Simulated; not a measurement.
## Structure optimisation: iridium, beta-Sn type

All numbers below come from an electronic-structure code, DFT, RPBE, plane waves (420 eV) with PAW, scalar-relativistic. (PAW data from PBE, frozen cores regenerated.)

k-point mesh 14×14×9, Fermi-Dirac smearing 0.1 eV, no spin polarisation. Cell and atoms relax.

Starting structure:

```yaml
crystal:
  lattice:
    - [-2.3872555793, 2.3872555793, 1.3034415463]
    - [2.3872555793, -2.3872555793, 1.3034415463]
    - [2.3872555793, 2.3872555793, -1.3034415463]
  atoms:
    - { symbol: Ir, position: [0.0, 0.0, 0.0] }
    - { symbol: Ir, position: [0.75, 0.25, 0.5] }
hamiltonian:
  xc: rpbe
  pseudopotentials:
    kind: paw
    paw:
      Ir: "pseudopotentials/Ir.paw"
basis:
  ecutwfc: 420
  fft_grid_basis: typed
kpoints:
  mp_grid: { grid: [14, 14, 9], shift: [0, 0, 0] }
magnetization:
  spin_polarized: false
scf:
  occupations: { method: fermi_dirac, width: 0.1 }
relax:
  max_steps: 60
  f_tol: 0.01
  cell: {}
```

What cell does the relaxation end in?

Cmcm with a = 2.693 Å, b = 6.581 Å, c = 3.615 Å; 16.02 Å³ per atom against 14.86 at the start (7.8 %).

The cell has left the beta-Sn structure type; it ends in Cmcm.

How much energy does the relaxation gain?

388.8 meV per atom.

Path of the relaxation (the plane waves are chosen anew near the end, which can shift the energy a little):

| step | E − E(final) (meV/atom) | V (Å³/atom) | P (GPa) | max force (eV/Å) |
| --- | --- | --- | --- | --- |
| 0 | 388.85 | 14.857 | 33.31 | 0.003 |
| 1 | 231.57 | 16.512 | -1.36 | 0.000 |
| 2 | 227.99 | 16.459 | -0.36 | 0.000 |
| 3 | 226.53 | 16.436 | 0.30 | 0.001 |
| 4 | 226.51 | 16.451 | 0.07 | 0.001 |
| 5 | 226.45 | 16.457 | -0.01 | 0.004 |
| 6 | 223.58 | 16.473 | -0.41 | 0.014 |
| 7 | 193.81 | 16.472 | -1.82 | 0.105 |
| 8 | 137.62 | 16.261 | -1.15 | 0.206 |
| 9 | 75.70 | 15.921 | 1.97 | 0.176 |
| 10 | 56.32 | 15.783 | 2.44 | 0.131 |
| 11 | 50.82 | 15.928 | -0.46 | 0.042 |
| 12 | 50.20 | 15.903 | 0.04 | 0.011 |
| 13 | 49.94 | 15.893 | 0.01 | 0.007 |
| 14 | 49.93 | 15.899 | -0.02 | 0.001 |
| 15 | 18.06 | 15.899 | 3.18 | 0.003 |
| 16 | 1.37 | 15.947 | 1.39 | 0.021 |
| 17 | 0.03 | 16.010 | 0.07 | 0.007 |
| 18 | 0.02 | 16.017 | 0.01 | 0.002 |
| 19 | 0.00 | 16.017 | 0.00 | 0.002 |
| 20 | 0.00 | 16.017 | 0.00 | 0.000 |
| 21 | 0.00 | 16.017 | 0.00 | 0.000 |

The k-point mesh keeps fewer symmetry operations than the starting structure has, so the cell can leave it.

Run time: the RPBE relaxation behind this (2 atoms in its input) took 98 s on 2 threads of Intel Xeon 6975P-C (Granite Rapids). The command was `dft run input.yaml --threads 2 --pin off --max-ram 5120MiB --backend cpu --events-out ev --progress --plain --runs-dir out`. The host was shared with other jobs. The program was a development build.
